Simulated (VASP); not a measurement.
## Ga2PN: single point with PBE

Crystal: Ga2PN.

```
N P Ga
1.0
     3.51365    0.00000    0.00000
    -1.75682    3.04291    0.00000
     0.00000    0.00000    5.80883
N P Ga
1 1 2
Direct
  0.66667 0.33333 0.99898
  0.33333 0.66667 0.49592
  0.66667 0.33333 0.66296
  0.33333 0.66667 0.09214
```

The cell was built by a generator and needn't be a form met in nature.

The cell isn't the ideal one: uniaxial_z strain -0.5%.

```json
{"Program": "VASP 6.6.1", "Task": "single point", "Functional": "PBE", "Potentials or basis": "VASP PAW PBE potentials, release 64 (N, P, Ga_d)", "Cutoff": "520 eV", "k mesh": "12 × 12 × 4", "Occupations": "fermi-dirac, width 0.02 eV", "Spin": "no spin polarisation"}
```

The pressure is 4.4 GPa, the largest force is 0.118 eV/Å and the band gap on the k mesh is none (metal or under the smearing width).

Forces in eV/Å, atoms in the order of the input:
```
N    0.000  0.000  0.118
P    0.000  0.000 -0.096
Ga   0.000  0.000 -0.041
Ga   0.000  0.000  0.019
```

Stress tensor (GPa, compression positive):
```
3.92 0.00 0.00
0.00 3.92 0.00
0.00 0.00 5.22
```

Levels at points of the mesh, in eV from the Fermi level:
```
           k point  band 16  band 17  band 18  band 19  band 20  band 21
(0.00, 0.00, 0.00)    -1.47    -1.10     0.12     0.12     3.87     4.90
(0.50, 0.00, 0.00)    -3.97    -3.40    -1.47     1.45     2.84     3.27
(0.00, 0.00, 0.50)    -2.69    -0.03    -0.03     0.76     3.36     4.75
(0.50, 0.00, 0.50)    -3.46    -2.68    -1.88     1.08     2.36     3.18
```

Wall time 91 s on 1 thread of Intel(R) Xeon(R) Platinum 8488C (Sapphire Rapids), with other jobs on the host, peak memory 0.24 GiB.
